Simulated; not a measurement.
Relaxed sheet of Hf$_{2}$NF$_{2}$ (a trial structure of the M2XT2 hcp type):

```
CELL_PARAMETERS angstrom
3.08458 0.00000 0.00000
-1.54229 2.67133 0.00000
0.00000 0.00000 34.00000
ATOMIC_POSITIONS crystal
Hf 0.33333 0.66667 0.53986
Hf 0.66667 0.33333 0.46014
N 0.00000 0.00000 0.50000
F 0.00000 0.00000 0.58164
F 0.00000 0.00000 0.41836
```

The calculation used DFT PBE+D3(BJ), scalar-relativistic, plane waves, PAW. Settings: cutoff 420 eV, Γ-centred mesh 15×15×1 on the computed 5-atom cell, Gaussian smearing of 0.10 eV; no spin polarisation. The sheet is isolated along c (Coulomb cut-off).

Atoms relax at each strain; stress is positive in compression. Unstrained: gap none (metal or semimetal), thickness 5.552 Å.

Under biaxial strain:

```tsv
strain (%)	ΔE (meV/cell)	σxx (N/m)	σyy (N/m)	gap	thickness (Å)
-4	274.4	14.67	14.67	none (metal or semimetal)	5.686
-2	64.8	6.70	6.70	none (metal or semimetal)	5.618
+2	?	?	?	?	?
+4	229.1	-10.05	-10.05	none (metal or semimetal)	5.420
+7	624.5	-13.34	-13.34	none (metal or semimetal)	5.273
```

Q: Fill in the missing row.

A: ΔE (meV/cell): 59.9, σxx (N/m): -5.58, σyy (N/m): -5.58, gap: none (metal or semimetal), thickness (Å): 5.486.

Spin-orbit coupling is left out, which matters for the bands of heavy elements. Spin polarisation was left out, and a magnetic state may lie lower.

Wall-clock times with 5 atoms in the input, where recorded: PBE+D3(BJ) relaxation (5 runs), 84 s to 2.6 min each; PBE+D3(BJ) cell relaxation, 96 s. They ran on one thread (processor not recorded). This isn't a like-for-like benchmark. The program was a development build.
